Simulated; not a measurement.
# Thickness series of a Mo/GaN/Mo junction

Aim: the conductance of Mo/GaN/Mo junctions as the barrier thickens. Both electrodes are Mo bcc(001); the barrier is GaN zinc blende(001) (N and N faces). In the first transport cell, after relaxation, the nearest pair of electrode and barrier is Mo–N at 2.35 Å, along the normal, at the lower face and Mo–N at 2.35 Å, along the normal, at the upper one. All share a net of side 3.217 Å, which strains the lower electrode by +2.1 % and the barrier by +0.0 %, against typed lattice constants near PBE's. The first steps treat the bulk electrodes alone.

Method: PBE DFT, plane waves, PAW files, in the first sound run; inputs show where later runs differ.

**1. The starting structure**

It takes space group I4/mmm (No. 139, tetragonal). The conventional cell has a = 3.217 Å, b = 3.217 Å, c = 3.103 Å, α = 90.00°, β = 90.00°, γ = 90.00°. Nearest to Mo lie 8 Mo at 2.75 Å.

**2. The strained electrode**

The electrode is held to the junction's net and relaxed along the normal; its spacing is used for the ideal lead layers.

File input.yaml:

```yaml
crystal:
  lattice:
    - [3.217, 0.0, 0.0]
    - [0.0, 3.217, 0.0]
    - [0.0, 0.0, 3.1031]
  atoms:
    - { symbol: Mo, position: [0.0, 0.0, 0.0] }
    - { symbol: Mo, position: [0.5, 0.5, 0.5] }
kpoints:
  mp_grid: { grid: [10, 10, 10] }
scf:
  occupations: { method: fermi_dirac, width: 0.1 }
  max_iter: 150
hamiltonian:
  xc: pbe
relax:
  f_tol: 0.01
  max_steps: 40
  cell: { fix: [a, b, angles] }
```

The run is started by

```
$ dft run input.yaml --threads 8 --pin off --max-ram 24576MiB --backend cpu --events-out ev --progress --plain --runs-dir out
```

Numbers of over 12 decimals in the logs are rounded to 6 here.

The log of the run:

```text
Engine: dft, aarch64-unknown-linux-gnu
Pseudopotentials: kind: paw
Pseudopotential: Mo, paw, valence charge 14, recommended cutoff 420 eV (normal), Mo.paw
Functional definition: PBE
  parameter kappa = 0.804
  parameter beta = 0.066725
  exchange = pbe_x(kappa = kappa, mu = beta*pi^2/3)
  correlation = pbe_c(beta = beta)
Crystal: 2 atoms, lattice volume = 32.114 Å³
Basis set: ecut = 420 eV, 619 PW (Γ), exchange–correlation on 48×48×48 points (8 copies of the dense FFT grid, shifted against one another)
Bands: 18, of which v1, the nominal top of the filled ones, is band 14 counted from 1 (13 counted from 0)
Symmetry: 32 space group operations
Space group: I4/mmm (ITA 139), of the structure as read, at distance tolerance 3.2e-5 Å
k-points: 126 of 1000
Non-local potential: Mo, projectors of the file, l = 0: 3, l = 1: 2, l = 2: 2, l = 3: 1
PAW form: soft (Blöchl's): semilocal exchange-correlation on the pseudo side does not see the compensation charge
PAW one-centre angular grid: Mo, 590 points (default); XC on 64 Gauss nodes
Initial density: superposition of atomic densities (neutral atoms: chi_scale 0, normalization atom), corrected by the library's trained network
Initial wavefunctions: pseudopotential atomic-orbital guess
Functional: x = pbe(κ = 0.804, μ = 0.219515), c = pbe(β = 0.066725)
SCF iter   1: F=—  HF=-9912.034459 eV  |F-HF|=—  |Δ(HF+E_count)|=         —  Δρ=2.22e-3  dr2=7.68e-4  ethr=1.77e-3  ⟨swp⟩=5.1  Hψ=22745  notcnv=0
automatic band count: the SCF goes on with 22 bands, as 18 were too few: the levels above may hold too much charge
preconditioner: auto → none  [metal: Δε(μ)=0.029 eV  Ē_g=7.986 eV  σ=0.100 eV  W_gap=0.07  n_scr=6 (ndim 8)  ℏωp=22.7 eV  f_vac=0.000  D(μ)=1.29/eV (n_scr^D=6)  sad-step TF]
SCF iter   2: F=—  HF=-9912.034274 eV  |F-HF|=—  |Δ(HF+E_count)|=   1.85e-4  Δρ=1.38e-3  dr2=3.10e-4  ethr=2.74e-6  ⟨swp⟩=2.1  Hψ=4696  notcnv=0
SCF iter   3: F=—  HF=-9912.034302 eV  |F-HF|=—  |Δ(HF+E_count)|=   2.83e-5  Δρ=3.09e-4  dr2=1.57e-5  ethr=1.11e-6  ⟨swp⟩=1.8  Hψ=4148  notcnv=0
SCF iter   4: F=—  HF=-9912.034294 eV  |F-HF|=—  |Δ(HF+E_count)|=   8.25e-6  Δρ=1.11e-4  dr2=8.79e-7  ethr=5.60e-8  ⟨swp⟩=2.8  Hψ=4560  notcnv=0
iter 5 did not close the SCF: its close was put off for the readings that it lacked (scf_convergence_deferred on its scf_iter line)
SCF iter   5: F=-9912.034295 eV  HF=-9912.034295 eV  |F-HF|=6.98e-9  |Δ(HF+E_count)|=   6.51e-7  Δρ=1.06e-5  dr2=1.52e-8  ethr=3.14e-9  ⟨swp⟩=2.0  Hψ=4417  notcnv=0
SCF iter   6: F=-9912.034295 eV  HF=-9912.034295 eV  |F-HF|=8.57e-10  |Δ(HF+E_count)|=   9.61e-9  Δρ=2.76e-6  dr2=1.14e-9  ethr=5.44e-11  ⟨swp⟩=1.5  Hψ=7905  notcnv=0
SCF 1 converged in 6 iterations: F = -9912.034295 eV  dr2 = 1.14e-9
  greatest PAW one-centre occupation: 0.998 electrons in one spin orbital (limit 2), on the Mo atom at site 1 (counted from 0), in its partial waves of l = 0
relax step   1: F+E_penalty+E_count = -9912.03429482 eV  Δ(F+E_penalty+E_count) = +0.000e0 eV  max|allowed force component| = 1.657e-29 eV/Å  Δτ_max = 0.0000 Å  P = -4.154 GPa  Ω = 32.114 Å³  fix = [a, b, alpha, beta, gamma]  reactions: a -7.703, b -7.703 GPa  (6 SCF iters, dr2 threshold 1.00e-7 eV, accepted)
Crystal: 2 atoms, lattice volume = 32.843 Å³
Bands: 22, of which v1, the nominal top of the filled ones, is band 14 counted from 1 (13 counted from 0)
Initial density: handed on by an earlier stage of this run
Initial wavefunctions: those handed on with the density
iter 1 solved again at ethr=2.50e-6 eV; its pass at ethr=3.10e-3 eV (dr2=7.01e-4 eV) is discarded
SCF iter   1: F=—  HF=-9912.024407 eV  |F-HF|=—  |Δ(HF+E_count)|=         —  Δρ=2.65e-3  dr2=6.99e-4  ethr=2.50e-6  ⟨swp⟩=2.1  Hψ=16402  notcnv=0
preconditioner: auto → none  [metal: Δε(μ)=0.015 eV  Ē_g=7.787 eV  σ=0.100 eV  W_gap=0.04  n_scr=6 (ndim 8)  ℏωp=22.4 eV  f_vac=0.000  D(μ)=1.30/eV (n_scr^D=6)]
SCF iter   2: F=—  HF=-9912.024524 eV  |F-HF|=—  |Δ(HF+E_count)|=   1.17e-4  Δρ=1.31e-3  dr2=1.73e-4  ethr=2.50e-6  ⟨swp⟩=1.0  Hψ=2772  notcnv=0
SCF iter   3: F=—  HF=-9912.024577 eV  |F-HF|=—  |Δ(HF+E_count)|=   5.26e-5  Δρ=5.14e-5  dr2=3.49e-7  ethr=6.18e-7  ⟨swp⟩=1.0  Hψ=2772  notcnv=0
iter 4 did not close the SCF: its close was put off for the readings that it lacked (scf_convergence_deferred on its scf_iter line)
SCF iter   4: F=-9912.024577 eV  HF=-9912.024577 eV  |F-HF|=4.50e-9  |Δ(HF+E_count)|=   1.06e-7  Δρ=1.34e-5  dr2=1.27e-8  ethr=1.24e-9  ⟨swp⟩=2.3  Hψ=4441  notcnv=0
iter 5 did not close the SCF: its close was put off for the readings that it lacked (scf_convergence_deferred on its scf_iter line)
SCF iter   5: F=-9912.024577 eV  HF=-9912.024577 eV  |F-HF|=3.33e-10  |Δ(HF+E_count)|=   5.36e-9  Δρ=1.70e-6  dr2=4.34e-10  ethr=4.52e-11  ⟨swp⟩=2.6  Hψ=4623  notcnv=0
SCF iter   6: F=-9912.024577 eV  HF=-9912.024577 eV  |F-HF|=3.82e-11  |Δ(HF+E_count)|=  1.64e-10  Δρ=3.92e-7  dr2=5.21e-11  ethr=1.55e-12  ⟨swp⟩=1.0  Hψ=7828  notcnv=0
SCF 2 converged in 6 iterations: F = -9912.024577 eV  dr2 = 5.21e-11
relax step   2: F+E_penalty+E_count = -9912.02457680 eV  Δ(F+E_penalty+E_count) = +9.718e-3 eV  max|allowed force component| = 3.353e-29 eV/Å  Δτ_max = 0.0000 Å  P = -9.425 GPa  Ω = 32.843 Å³  energy of the carried Pulay correction = -2.019e-4 eV  fix = [a, b, alpha, beta, gamma]  (6 SCF iters, dr2 threshold 2.00e-7 eV, rejected (line search))
Crystal: 2 atoms, lattice volume = 32.332 Å³
iter 1 solved again at ethr=1.25e-6 eV; its pass at ethr=3.10e-3 eV (dr2=3.49e-4 eV) is discarded
SCF iter   1: F=—  HF=-9912.036046 eV  |F-HF|=—  |Δ(HF+E_count)|=         —  Δρ=1.85e-3  dr2=3.30e-4  ethr=1.25e-6  ⟨swp⟩=2.3  Hψ=16135  notcnv=0
preconditioner: auto → none  [metal: Δε(μ)=0.021 eV  Ē_g=7.924 eV  σ=0.100 eV  W_gap=0.05  n_scr=6 (ndim 8)  ℏωp=22.6 eV  f_vac=0.000  D(μ)=1.29/eV (n_scr^D=6)]
SCF iter   2: F=—  HF=-9912.036102 eV  |F-HF|=—  |Δ(HF+E_count)|=   5.63e-5  Δρ=9.15e-4  dr2=8.20e-5  ethr=1.18e-6  ⟨swp⟩=1.0  Hψ=2772  notcnv=0
SCF iter   3: F=—  HF=-9912.036127 eV  |F-HF|=—  |Δ(HF+E_count)|=   2.52e-5  Δρ=3.41e-5  dr2=1.53e-7  ethr=2.93e-7  ⟨swp⟩=1.0  Hψ=2772  notcnv=0
SCF iter   4: F=—  HF=-9912.036127 eV  |F-HF|=—  |Δ(HF+E_count)|=   8.91e-8  Δρ=9.83e-6  dr2=6.50e-9  ethr=5.46e-10  ⟨swp⟩=2.5  Hψ=4544  notcnv=0
SCF iter   5: F=—  HF=-9912.036127 eV  |F-HF|=—  |Δ(HF+E_count)|=   2.66e-9  Δρ=1.53e-6  dr2=2.96e-10  ethr=2.32e-11  ⟨swp⟩=2.6  Hψ=4724  notcnv=0
SCF iter   6: F=-9912.036127 eV  HF=-9912.036127 eV  |F-HF|=1.46e-11  |Δ(HF+E_count)|=  1.24e-10  Δρ=2.33e-7  dr2=1.85e-11  ethr=1.00e-12  ⟨swp⟩=5.4  Hψ=10427  notcnv=0
SCF 3 converged in 6 iterations: F = -9912.036127 eV  dr2 = 1.85e-11
relax step   3: F+E_penalty+E_count = -9912.03612726 eV  Δ(F+E_penalty+E_count) = -1.832e-3 eV  max|allowed force component| = 2.031e-29 eV/Å  Δτ_max = 0.0000 Å  P = -5.812 GPa  Ω = 32.332 Å³  energy of the carried Pulay correction = -6.085e-5 eV  fix = [a, b, alpha, beta, gamma]  reactions: a -8.648, b -8.648 GPa  (6 SCF iters, accepted)
[...]
relax step   4: F+E_penalty+E_count = -9912.03613456 eV  Δ(F+E_penalty+E_count) = -7.296e-6 eV  max|allowed force component| = 7.396e-31 eV/Å  Δτ_max = 0.0000 Å  P = -5.738 GPa  Ω = 32.322 Å³  energy of the carried Pulay correction = -5.807e-5 eV  fix = [a, b, alpha, beta, gamma]  reactions: a -8.605, b -8.605 GPa  (6 SCF iters, dr2 threshold 5.02e-8 eV, accepted)
Initial wavefunctions: pseudopotential atomic-orbital guess (no wavefunctions were taken with the density)
iter 1 solved again at ethr=1.91e-8 eV; its pass at ethr=3.10e-3 eV (dr2=5.35e-6 eV) is discarded
SCF iter   1: F=—  HF=-9912.036181 eV  |F-HF|=—  |Δ(HF+E_count)|=         —  Δρ=1.19e-4  dr2=1.08e-7  ethr=1.91e-8  ⟨swp⟩=3.0  Hψ=19499  notcnv=0
SCF iter   2: F=—  HF=-9912.036187 eV  |F-HF|=—  |Δ(HF+E_count)|=   6.13e-6  Δρ=5.95e-5  dr2=2.60e-8  ethr=3.85e-10  ⟨swp⟩=1.1  Hψ=2792  notcnv=0
SCF iter   3: F=—  HF=-9912.036189 eV  |F-HF|=—  |Δ(HF+E_count)|=   2.04e-6  Δρ=1.16e-6  dr2=1.12e-10  ethr=9.27e-11  ⟨swp⟩=1.0  Hψ=2772  notcnv=0
iter 4 did not close the SCF: its close was put off for the readings that it lacked (scf_convergence_deferred on its scf_iter line)
SCF iter   4: F=-9912.036189 eV  HF=-9912.036189 eV  |F-HF|=7.28e-12  |Δ(HF+E_count)|=  5.77e-10  Δρ=2.05e-7  dr2=3.06e-12  ethr=1.00e-12  ⟨swp⟩=2.6  Hψ=4107  notcnv=0
iter 5 did not close the SCF: its close was put off for the readings that it lacked (scf_convergence_deferred on its scf_iter line)
SCF iter   5: F=-9912.036189 eV  HF=-9912.036189 eV  |F-HF|=1.82e-12  |Δ(HF+E_count)|=  5.46e-12  Δρ=2.08e-8  dr2=6.29e-14  ethr=1.00e-12  ⟨swp⟩=1.0  Hψ=2772  notcnv=0
iter 6 did not close the SCF: its close was put off for the readings that it lacked (scf_convergence_deferred on its scf_iter line)
SCF iter   6: F=-9912.036189 eV  HF=-9912.036189 eV  |F-HF|=1.82e-12  |Δ(HF+E_count)|=  3.64e-12  Δρ=2.92e-9  dr2=1.19e-15  ethr=1.00e-12  ⟨swp⟩=1.0  Hψ=2772  notcnv=0
iter 7 did not close the SCF: its close was put off for the readings that it lacked (scf_convergence_deferred on its scf_iter line)
SCF iter   7: F=-9912.036189 eV  HF=-9912.036189 eV  |F-HF|=1.82e-12  |Δ(HF+E_count)|=    0.00e0  Δρ=8.29e-10  dr2=1.55e-16  ethr=1.00e-12  ⟨swp⟩=1.0  Hψ=2772  notcnv=0
SCF iter   8: F=-9912.036189 eV  HF=-9912.036189 eV  |F-HF|=1.82e-12  |Δ(HF+E_count)|=  1.82e-12  Δρ=3.43e-10  dr2=2.45e-17  ethr=1.00e-12  ⟨swp⟩=1.2  Hψ=6076  notcnv=0
SCF 5 converged in 8 iterations: F = -9912.036189 eV  dr2 = 2.45e-17
relax step   5: F+E_penalty+E_count = -9912.03618945 eV  Δ(F+E_penalty+E_count) = -5.489e-5 eV  max|allowed force component| = 3.944e-30 eV/Å  Δτ_max = 0.0000 Å  P = -5.739 GPa  Ω = 32.322 Å³  fix = [a, b, alpha, beta, gamma]  reactions: a -8.606, b -8.606 GPa  stress off target by 3.87e-3 GPa on what of the cell is left free  SCF on the basis re-selected at this cell (its energy is not comparable with the rows above)  (8 SCF iters)
basis re-selected at this cell: Δ(F+E_penalty+E_count) = -5.489e-5 eV, ΔP = -0.001 GPa vs the last step (what re-selecting the basis moved, of the pressure what is left beyond the Pulay correction that the steps carried, after the strain that the cell walked since its last selection, with what the two solves' SCF thresholds leave and, on support functions, any second-order correction that the steps lacked; it is no m [...]
SCF converged after 8 iterations
Free energy (F): -9912.036189 eV
Harris-Foulkes:  -9912.036189 eV  (|F-HF|=1.82e-12)
Internal energy: -9911.992996 eV  (E = F + TS)
E sigma→0 (E₀):  -9912.014593 eV
Entropy (-TS):   -0.043193 eV (-21.597 meV/atom)
Fermi energy:    20.316267 eV
--- Per-component energies (eV) ---
  E_band       = -131.138236
  E_kinetic    = 879.296720
  E_local      = -1615.922453  (includes V_loc(G=0)·N_el)
  E_nonlocal   = 284.914908
  E_hartree    = 532.524619
  E_xc         = -366.280857
  E_vxc        = -457.073020  (∫ρ·V_xc dr)
  E_paw        = -6402.175406  (= ΣΔE_a)
  E_vpaw       = -287.403712  (= ΣTr[D̂ρ^β])
  E_aug_tail   = 0.000083  (compensation charges beyond the density's cutoff)
  E_ewald      = -3224.350610
  E_smearing   = -0.043193  (= −TS)
  E_closure    = 0.000000  (closes the sum)
  Σ components = -9912.036189   (vs F -9912.036189, Δ=0.00e0)
--- Forces (eV/Å), atoms counted from 1 ---
  atom   1  Mo     0.00000000     0.00000000     0.00000000
  atom   2  Mo    -0.00000000    -0.00000000    -0.00000000
  max |Σ_I F_I| component: 3.25e-30 eV/Å
--- Stress (GPa, compression-positive) ---
       -8.606231      -0.000000      -0.000000
       -0.000000      -8.606231      -0.000000
       -0.000000      -0.000000      -0.003874
  P = ⅓ Tr σ = -5.7388 GPa (-57.388 kbar)
--- Relaxed structure (4 steps of the walk, 3 accepted, 1 SCFs on fresh bases) ---
  F+E_penalty+E_count = -9912.03618945 eV   max|allowed force component| = 3.944e-30 eV/Å   (the final SCF, on the basis selected at the relaxed cell)
  cell:  # Å, volume = 32.3223 Å³
    - [3.217, 0, 0]
    - [0, 3.217, 0.0]
    - [0, 0.0, 3.123204]
  atoms:
    - { symbol: Mo, position: [0.0, 0.0, 0.0] }
    - { symbol: Mo, position: [0.5, 0.5, 0.5] }
```

Elapsed: 2.4 s, on 8 threads of Arm Neoverse V2, shared host; peak memory 0.4 GiB.

The steps of the relaxation:

```
step  energy less that of the first step (eV)  largest force component (eV/Å)  pressure (GPa)  volume (Å³)
   1                                   0.0000                          0.0000           -4.15        32.11
   2                                   0.0097                          0.0000           -9.42        32.84
   3                                  -0.0018                          0.0000           -5.81        32.33
   4                                  -0.0018                          0.0000           -5.74        32.32
  5*                                  -0.0019                          0.0000           -5.74        32.32
```

Relaxation steps marked * repeat the geometry before them on a plane-wave basis chosen anew for their cell, so energy and pressure can jump there. Relaxation step 2 was tried and not accepted.

The run keeps the 32 symmetry operations that it works with, so distortions that break them were not tested.

```
conventional cell, symmetrised  before  after  change
                         a (Å)   3.217  3.217  +0.0 %
                         b (Å)   3.217  3.217  +0.0 %
                         c (Å)   3.103  3.123  +0.6 %
              volume (Å³/atom)   16.06  16.16  +0.6 %
```

The relaxed structure:

```
Mo
1.0
     3.21700    0.00000    0.00000
     0.00000    3.21700    0.00000
     0.00000    0.00000    3.12320
Mo
2
Direct
  0.00000 0.00000 0.00000
  0.50000 0.50000 0.50000
```

This step gave:

```yaml
free_energy: -9912.0362 eV
fermi_energy: 20.32 eV
pressure: -5.739 GPa
```

The cell grew by 0.6 % in volume.

(Part 1 of 7 ends here.)

[Logs are printed without paths, hosts, clocks, repeated set-up lines and the standing remarks that a program may print on its own settings, such as how far it seeks lower states.]

[Hosts, paths, dates, database ids (printed as entryN), source tags and the programs' standing remarks are cut or masked in the printed files.]
